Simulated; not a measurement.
# RuSb (rocksalt structure)

The computed numbers are results of r²SCAN, scalar-relativistic (no spin polarisation) in a plane-wave PAW code at 500 eV, Γ-centred 12×12×12 mesh, 0.05 eV Gaussian smearing. The datasets are the program's generated set soft_2.

```
CELL_PARAMETERS angstrom
0.00000 2.67716 2.67716
2.67716 0.00000 2.67716
2.67716 2.67716 0.00000
ATOMIC_POSITIONS crystal
Ru 0.50000 0.50000 0.50000
Sb 0.00000 0.00000 0.00000
```

This is a trial structure; measured cells of the compound in the Crystallography Open Database are in space group Pnma.

The cell above was scaled in volume, its shape and atoms being fixed by the lattice's symmetry. Energies are counted from the cell above.

Cell and atoms are those of this level's equilibrium.

```json
{"V (Å³/atom)": "18.420", "ΔE (meV/atom)": "14.41", "P from the stress (GPa)": "6.42"}
{"V (Å³/atom)": "18.804", "ΔE (meV/atom)": "3.29", "P from the stress (GPa)": "2.95"}
{"V (Å³/atom)": "19.188", "ΔE (meV/atom)": "0.00", "P from the stress (GPa)": "-0.13"}
{"V (Å³/atom)": "19.571", "ΔE (meV/atom)": "3.69", "P from the stress (GPa)": "-2.87"}
{"V (Å³/atom)": "19.955", "ΔE (meV/atom)": "13.58", "P from the stress (GPa)": "-5.31"}
{"V (Å³/atom)": "20.531", "ΔE (meV/atom)": "38.55", "P from the stress (GPa)": "-8.47"}
```

Q: Do the energies and the pressures agree? Compare −ΔE/ΔV between neighbouring points (1 meV/Å³ = 0.1602 GPa) with the mean of their pressures.

A: 
```
interval (Å³/atom)  −ΔE/ΔV (GPa)  mean P (GPa)
    18.42 to 18.80           4.6           4.7
    18.80 to 19.19           1.4           1.4
    19.19 to 19.57          -1.5          -1.5
    19.57 to 19.96          -4.1          -4.1
    19.96 to 20.53          -7.0          -6.9
```
They differ by 0.06 GPa at most.

Q: What do the two routes give for V0, B0 and B0′?

A: A third-order Birch–Murnaghan fit of the energies: V0 = 19.17 Å³/atom, B0 = 146 GPa, B0′ = 4.9. A polynomial of P in ln V, with B = −dP/d ln V at P = 0: V0 = 19.17 Å³/atom, B0 = 146 GPa, B0′ = 4.8.

B0·V0 = 146.0 GPa × 19.17 Å³ = 17.47 eV/atom sets the scale: near the minimum ΔE ≈ ½ B0 V0 x², with x = V/V0 − 1, and a pressure of 1.5 GPa squeezes the volume by about 1 %. At the ends of the curve: x = −3.9 % predicts 13.3 meV/atom and the run gives 14.4; x = +7.1 % predicts 44.1 meV/atom and the run gives 38.6. The lopsidedness is anharmonic: atoms resist being pushed together more than being pulled apart.

Scalar-relativistic only: spin–orbit splittings of the heavy atoms' levels are missing. The cell is a metal with an odd number of electrons, and spin polarisation wasn't tried.

Run times: 6 of the runs behind this (r2SCAN single point; inputs of 2 atoms) took 3 to 16 s of wall time each (median 3.2 s), on 2 threads of Arm Neoverse V2. Launch command: `dft run input.yaml --threads 2 --pin off --max-ram 2662MiB --backend cpu --events-out ev --progress --plain --runs-dir out`. The hosts were shared with other jobs. The program was a development build.
